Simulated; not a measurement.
Runs of the program on CrTe2. The structure is cubic, space group Fm-3m (No. 225). The conventional cell has a = 6.519 Å, b = 6.519 Å, c = 6.519 Å, α = 90.00°, β = 90.00°, γ = 90.00°. Around Cr (site symmetry m-3m) lie 8 Te at 2.82 Å. Te (site symmetry -43m) is surrounded by 4 Cr at 2.82 Å. The cell comes from a database or a generator and needn't be the stable form of this composition.

```csv
level,spin,U,fixed moment (μB),cutoff (eV),gap on the mesh (eV),pressure (GPa),moment (μB)
r2SCAN+U,off,Cr d U = 8 eV,-,500,none,14.1,-
PBE+U,"non-collinear, random start, SOC",Cr d U = 2 eV,-,420,none,12.0,-
r2SCAN+U,"collinear, program default start",Cr d U = 8 eV,0,500,-,(b),0.00
PBE+U,"collinear, ferromagnetic start",Cr d U = 2 eV,-,420,none,(a),2.75
```

Alike in all rows: task single point; potentials or basis built-in PAW; cell as given; k mesh 5 × 5 × 5; smearing gaussian 0.05 eV.

Estimate the missing entries.

(a) 11.3; (b) 19.4.

Caveats: the U is typed as a test and isn't derived for this compound; the magnetic or orbital state may not be the lowest (some runs); the PAW data sets come from PBE, with cores solved anew for the run's functional, which leaves a small shift of forces and pressure (some runs); the thresholds are loose for stress (some runs); U without spin polarisation on a metal has little footing (some runs); moments are unreliable in this version under spin-orbit coupling with a hybrid or U, so they aren't listed (some runs); the total moment is fixed, so each spin has its own Fermi level (some runs).

A k mesh can miss the band edges, and rows without SOC leave out spin-orbit coupling on Te.

A gap of «none» marks a metal or a gap under the smearing width.

Wall times with 3 atoms in the input: PBE+U single point, 3 s; PBE+U single point with spin-orbit coupling, 84 s; r2SCAN+U single point (2 runs), 3.5 s to 8.5 min each. They ran on 2 threads of Arm Neoverse V2. Launch command: `dft run input.yaml --threads 2 --pin off --max-ram 5632MiB --backend cpu --events-out ev --progress --plain --runs-dir out`. This isn't a like-for-like benchmark. The hosts were shared, so the times are rough. The program was a development build.
